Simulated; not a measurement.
**Relaxing an invented Ba3As2 structure**

Theory: DFT PBE, scalar-relativistic, plane waves, PAW. Cutoff 420 eV, Gaussian smearing, Γ-centred meshes. Cell and atoms relax first on a coarse mesh, the cell is then made exact in the group found at 0.06 to 0.08 Å, and last on a converged mesh; the steps can't lower the symmetry of their start. No spin polarisation.

Recipe of this trial structure of Ba3As2: species swapped into a database cell of In2S3 (R-3c, No. 167), with As on the In sites and Ba on the S sites. Lengths were set from tabulated atomic sizes, so they are only a guess.

```xyz
10
Lattice="3.5838 2.0691 6.3981 -3.5838 2.0691 6.3981 0.0000 -4.1382 6.3981" Properties=species:S:1:pos:R:3 pbc="T T T"
Ba   -1.3618    2.0691   11.1967
Ba   -1.1110   -2.2139   11.1967
Ba    2.4728    0.1448   11.1967
Ba    1.3618   -2.0691    7.9977
Ba    1.1110    2.2139    7.9977
Ba   -2.4728   -0.1448    7.9977
As    0.0000    0.0000    6.8140
As    0.0000    0.0000    2.7832
As    0.0000    0.0000   12.3804
As    0.0000    0.0000   16.4112
```

Formation energies are uncorrected and refer to the elements' standard structures at the same level.

Problem. Which structure results?

Solution. The symmetry stays R-3c (No. 167). The end has the anti-corundum type. The volume per atom grows by 55.6 %, from 28.5 to 44.3 Å³. The shortest distance goes from 2.75 Å (Ba–As) to 3.26 Å (Ba–As). Conventional cell: a = 8.356 Å, c = 21.968 Å. Ba is surrounded by 4 As at 3.26–3.36 Å; around As lie 6 Ba at 3.26–3.36 Å.

```xyz
10
Lattice="4.1782 2.4123 7.3225 -4.1782 2.4123 7.3225 0.0000 -4.8246 7.3225" Properties=species:S:1:pos:R:3 pbc="T T T"
Ba   -1.7235    2.4123   12.8144
Ba   -1.2274   -2.6987   12.8144
Ba    2.9508    0.2864   12.8144
Ba    1.7235   -2.4123    9.1532
Ba    1.2274    2.6987    9.1532
Ba   -2.9508   -0.2864    9.1532
As    0.0000    0.0000    7.7869
As    0.0000    0.0000    3.1969
As    0.0000    0.0000   14.1807
As    0.0000    0.0000   18.7707
```

Problem. Give its energy and gap.

Solution.

- Formation energy: −1.078 eV/atom
- Gap on the 6×6×6 mesh of the 10-atom cell: 0.69 eV

A negative formation energy is needed for stability but isn't enough: competing phases decide.

The last run used Gaussian smearing of 0.02 eV. Kohn–Sham gaps at this level usually fall short of measured ones. The reference form of As is held partly by dispersion forces, which this level lacks. A later test with randomly moved atoms came back to the same energy, though modes that don't fit the test's cell weren't probed.

Time and hardware: of two of the runs behind this (PBE cell relaxation; inputs of 10 atoms), the shorter took 79 s of wall time and the longer 5.4 min, on one thread of Intel Xeon Platinum 8259CL (Skylake/Cascade Lake). Launch command: `dft run input.yaml --threads 1 --pin off --max-ram 2560MiB --backend cpu --events-out ev --progress --plain --runs-dir out`. The hosts were shared with other jobs. The program was a development build.
